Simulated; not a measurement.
Structures of Ga₃As: which is lowest?

Plane-wave DFT with scalar-relativistic PAW potentials, cutoff 500 eV, Γ-centred meshes chosen by cell and gap, Gaussian smearing with energies taken to zero width. Every cell was relaxed (cell and atoms) in a run of its own, within the symmetry of its start. Functional: r2SCAN.

Relaxed structures (starts from databases or built by putting these elements on another compound's sites):
A. Fm-3m, 4 atoms in the computed cell, a = 6.679 Å; sites (symmetry × multiplicity) Ga -43m × 8 + m-3m × 4, As m-3m × 4; start: built
B. P6_3/mmc, 8 atoms in the computed cell, a = 5.838 Å, c = 5.049 Å; sites (symmetry × multiplicity) Ga mm2 × 6, As -6m2 × 2; start: built
C. P6_3/mmc, 8 atoms in the computed cell, a = 4.703 Å, c = 8.482 Å; sites (symmetry × multiplicity) Ga -6m2 × 2 + 3m. × 4, As -6m2 × 2; start: built

Task: Rank them by energy. Could pressure change the order?

Result:
| structure | group | E − E(lowest) (meV/atom) | V (Å³/atom) | gap on mesh (eV) |
| --- | --- | --- | --- | --- |
| B | P6_3/mmc | 0.0 | 18.63 | 0.00 |
| A | Fm-3m | 42 | 18.62 | 0.00 |
| C | P6_3/mmc | 94 | 20.31 | 0.00 |

B is lowest, 42 meV/atom under A. The two lowest differ in volume by under 3 %, too little for a first-order estimate of what pressure does to that pair (other pairs aren't weighed here); with rigid cells even 3 % in favour of the higher one would need about 12 GPa. Other structures may lie lower than all of these, and vibrations aren't counted.

Time and hardware: 3 timed runs behind this (r2SCAN cell relaxation; inputs of 4 to 8 atoms) took 22 s to 3.9 min of wall time each, on one thread of Intel Xeon 6975P-C (Granite Rapids). Launch command: `dft run input.yaml --threads 1 --pin off --max-ram 3072MiB --backend cpu --events-out ev --progress --plain --runs-dir out`. The hosts were shared, so the times are rough. The program was a development build.
